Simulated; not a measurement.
## Infrared modes and screening in LiScS2 (ordering on rocksalt)

Perturbation theory with PBEsol on the PBEsol cell, ground state and force constants on a 6×6×6 mesh. All values are calculated for a non-magnetic cell, which may be hypothetical.

The symmetry is R-3m (No. 166, trigonal); conventional cell a = 3.648 Å, c = 17.987 Å, 17.28 Å³ an atom. Li has 6 S at 2.61 Å; Sc has 6 S at 2.56 Å; S has 3 Sc at 2.56 Å and 3 Li at 2.61 Å.

```cif
data_structure
_symmetry_space_group_name_H-M 'P 1'
_symmetry_Int_Tables_number 1
_cell_length_a 6.3548
_cell_length_b 6.3548
_cell_length_c 6.3548
_cell_angle_alpha 33.361
_cell_angle_beta 33.361
_cell_angle_gamma 33.361
_cell_volume 69.10
loop_
_atom_site_label
_atom_site_type_symbol
_atom_site_fract_x
_atom_site_fract_y
_atom_site_fract_z
_atom_site_occupancy
Li1 Li 0.00000 0.00000 0.00000 1
Sc1 Sc 0.50000 0.50000 0.50000 1
S1 S 0.24740 0.24740 0.24740 1
S2 S 0.75260 0.75260 0.75260 1
```

Optical modes without the longitudinal term:

| ω (cm⁻¹) | degeneracy | IR intensity, summed over the level ((D/Å)²/amu) |
| --- | --- | --- |
| 192 | 2 | 1.77 |
| 221 | 2 | 0.00 |
| 239 | 2 | 49.63 |
| 245 | 1 | 17.66 |
| 298 | 1 | 0.00 |
| 365 | 1 | 0.18 |

The zone-centre optical frequencies run from 192 to 365 cm⁻¹, none imaginary (the rest of the zone wasn't tested). With the long-range field the highest mode reaches 397 cm⁻¹. By the program's warning the force constants, and with them frequencies and ε⁰, aren't converged on this mesh. Of the real levels 4 are infrared active, the strongest at 239 cm⁻¹.

The electronic dielectric tensor ε∞ is 7.89 along x and y, 5.82 along z. With the ions relaxed, ε⁰ is 22.1 along x and y, 14.9 along z. Born charges, averaged over directions: Li +1.37, Sc +3.60, S -2.49 e.

For comparison, on the r2SCAN cell the mean ε∞ is 6.16 with r2SCAN (ground state on 6×6×6; least gap 1.87 eV), 6.86 with PBE (ground state on 6×6×6; least gap 1.51 eV).

Cost: 8 timed runs behind this took 3.7 s to 3.5 min of wall time each (median 16 s), on 2 threads (processor not recorded). Among them: PBE band structure (4 atoms), 3.7 s; r2SCAN single point (4 atoms), 6.8 s; PBEsol relaxation (4 atoms), 10 s; PBE relaxation (4 atoms), 12 s; r2SCAN relaxation (4 atoms), 20 s; PBEsol phonon run, 1.9 min. This isn't a like-for-like benchmark. The program was a development build.
